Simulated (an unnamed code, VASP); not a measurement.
AlAu2 in VASP and in the unnamed code

```
Al Au
1.0
     0.00000    3.05091    3.05091
     3.05091    0.00000    3.05091
     3.05091    3.05091    0.00000
Al Au
1 2
Direct
  0.00000 0.00000 0.00000
  0.25000 0.25000 0.25000
  0.75000 0.75000 0.75000
```

Alike in both runs: functional PBE; k mesh 6 × 6 × 6; occupations gaussian, width 0.1 eV; no spin polarisation.

The unnamed code relaxed the structure, and its values are those at the end. VASP's run is a single point on that final structure, the one shown.

```csv
,VASP,unnamed code
version,VASP 6.6.1,unnamed code
potentials or method,"VASP PAW PBE potentials, release 64 (Al, Au)","scalar-relativistic, plane waves, PAW"
plane-wave cutoff (eV),520,420
valence electrons in the cell,25,41
```

The unnamed code gave:

- gap on the k mesh at the Fermi level (eV): none
- pressure (GPa): 0.3

Which values does VASP return?

gap on the k mesh at the Fermi level (eV): none; pressure (GPa): 0.1.

A gap of «none» marks a metal or a gap that the smearing closes. The functional is the same, so the differences come from potentials, cutoffs and numerics. The two sets of potentials don't hold the same shells in valence.

Spin-orbit coupling is left out, which matters for the levels of Au.

How long it took:

|  | VASP | unnamed code |
| --- | --- | --- |
| wall time | not given | 4.6 s |
| run on | 1 core | 1 thread |
| processor | AMD EPYC 7R43 (Zen 3) | Intel Xeon Platinum 8375C (Ice Lake) |
| launch command | `mpirun -np 1 vasp_std > vasp.out` | `dft run input.yaml --threads 1 --pin off --max-ram 2560MiB --backend cpu --events-out ev --progress --plain --runs-dir out` |

Each time is that of a single run on a host shared with other jobs, which can slow it. The unnamed code's time covers its whole relaxation, of 4 steps. The unnamed code was a development build. These times show the scale of the cost.
